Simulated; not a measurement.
A run of the program:

File input.yaml:

```yaml
crystal:
  lattice:
    - [3.05738032, 0.0, 0.0]
    - [0.0, 3.05738032, 0.0]
    - [0.0, 0.0, 4.29529298]
  atoms:
    - { symbol: Ag, position: [0.0, 0.0, 0.0] }
    - { symbol: Au, position: [0.5, 0.5, 0.5] }
hamiltonian:
  xc: r2scanh
  pseudopotentials: { kind: paw }
kpoints:
  mp_grid: { grid: [5, 5, 3] }
scf:
  occupations: { method: fermi_dirac, width: 0.05 }
output:
  forces: true
  stress: true
  eigenvalues: true
```

Potentials or basis: built-in PAW.

Run with:

```bash
$ dft run input.yaml --threads 2 --pin off --max-ram 5632MiB --backend cpu --events-out ev --progress --plain --runs-dir out
```

Hardware: 2 threads of Intel(R) Xeon(R) Processor @ 2.70GHz (shared host).

Question: Estimate the wall time of this run.

Answer: It took 24 s on 2 threads of Intel(R) Xeon(R) Processor @ 2.70GHz, on a shared host, peak memory 0.99 GiB. Counts: scf iterations 21, plane waves 1039, k points 12, bands 23.
